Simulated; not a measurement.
**Abstraction of F: CHF3 + C2H2F → CHF2 + C2H2F2**

Species: CHF3 (trifluoromethane) `FC(F)F`, singlet; C2H2F `C=[C]F`, doublet; CHF2 `F[CH]F`, doublet; C2H2F2 (vinylidene fluoride) `C=C(F)F`, singlet. A radical takes F: the energy is the difference in strength between two C–F bonds in different surroundings.

Shapes, held fixed at every level: PBE0-D4/def2-TZVP. Programs: an electronic-structure code. The zero-point and thermal change to 298 K, harmonic and unscaled (PBE0-D4/def2-TZVP), is -0.6 kJ/mol.

Task: Estimate ΔH(298 K) of this reaction.

Result: B2PLYP/def2-TZVPP gives ΔH(298 K) = -13.2 kJ/mol; the levels span -17.3 to +5.4. They disagree on the sign: 1 of 8 are positive. The median of the levels is -13.8. No measured value is set beside it here. Spin contamination: C2H2F (⟨S²⟩ up to 0.93). Open shells run unrestricted. Core time is wall time times threads, on shared x86 and Arm servers, and rough.

```csv
level,kind,ΔH(298 K) (kJ/mol),core time (sum over the molecules)
HF/def2-TZVPP,Hartree–Fock,+5.4,–
PBE-D4/def2-TZVPP,GGA,-17.3,17 s
r2SCAN-D4/def2-TZVPP,meta-GGA,-12.1,26 s
B3LYP-D4/def2-TZVPP,global hybrid,-16.1,20 s
PBE0-D4/def2-TZVPP,global hybrid,-15.1,15 s
r2SCAN0-D4/def2-TZVPP,global hybrid,-11.1,33 s
wB97X-V/def2-TZVPP,range-separated hybrid,-14.4,52 s
B2PLYP/def2-TZVPP,double hybrid,-13.2,27 s
```

Run times: 36 timed runs behind this (inputs of 4 to 6 atoms) took 0.65 to 80 s of wall time each (median 2.6 s), on 2 to 4 threads of Arm Neoverse V2 (where recorded). Of these: PBE0-D4/def2-TZVPP single point (4 runs), 0.65 to 2.7 s each; PBE0-D4/def2-TZVP vibrational analysis (4 runs), 11 to 80 s each. This isn't a like-for-like benchmark. Some hosts were shared, so the times are rough. The program was a development build.
